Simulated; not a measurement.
Method: DFT PBE, scalar-relativistic, plane waves, PAW. Settings: cutoff 420 eV, Γ-centred meshes spaced at most about 0.3 Å⁻¹, and about 0.25 Å⁻¹ or finer for metals (2π included), Gaussian smearing. No spin polarisation.

Each guess is relaxed in cell and atoms at zero pressure, on a coarse mesh first where it starts far from rest and then on a converged one. The steps can't lower the symmetry of the start, but it can rise. Energies are static (0 K, no zero-point motion).

Two unrelaxed guesses for In3GaN2:

A.

```
CELL_PARAMETERS angstrom
4.67485 0.00000 0.00000
0.00000 4.67485 0.00000
0.00000 0.00000 6.10318
ATOMIC_POSITIONS crystal
In 0.00000 0.50000 0.50000
In 0.50000 0.00000 0.50000
In 0.50000 0.50000 0.50000
Ga 0.50000 0.50000 0.00000
N 0.50000 0.50000 0.76253
N 0.50000 0.50000 0.23747
```

B.

```
CELL_PARAMETERS angstrom
-3.01940 3.01940 3.33825
3.01940 -3.01940 3.33825
3.01940 3.01940 -3.33825
ATOMIC_POSITIONS crystal
In 0.00000 0.00000 0.00000
In 0.50000 0.00000 0.50000
In 0.00000 0.50000 0.50000
Ga 0.50000 0.50000 0.00000
N 0.75000 0.25000 0.50000
N 0.25000 0.75000 0.50000
```

Question: Where do they end, and which end is lower?

Answer: A ends lower, by 57 meV/atom. A: P4/mmm at 22.2 Å³/atom → P4/mmm at 45.2 Å³/atom; B: I4/mmm at 20.3 Å³/atom → I4/mmm at 25.7 Å³/atom. Counting N atoms around Ga and In (those within 1.25 times the shortest such distance or 1.15 times the sum of covalent radii; the shortest distance is added where it is long for a bond; a slash parts the counts of unlike sites), the end of A has In 2/4 from 3.6 Å, Ga 2 and the end of B has In 2/8 from 3.7 Å, Ga 8 from 3.7 Å. End of A. Conventional cell: a = 5.978 Å, c = 7.587 Å. In on a site of symmetry mmm has 2 In at 2.99 Å; around Ga lie 2 N at 1.75 Å; N has 1 Ga at 1.75 Å and 1 In at 2.05 Å; 1 more site not described. End of B. Conventional cell: a = 6.190 Å, c = 8.062 Å. In on a site of symmetry 4/mmm is surrounded by 4 In at 3.10 Å; around Ga lie 4 In at 3.10 Å; N is surrounded by 2 In at 2.02 Å; 1 more site not described.

Ends held by symmetry can be saddle points. Neither end is the lowest form computed: that has space group P-6m2 (No. 187) and lies 0.69 eV/atom below the better end. Even the lowest of the cells shown lies +1.03 eV/atom against the elements. Some types were kept out of the candidates beforehand, so the set may lack a known form.
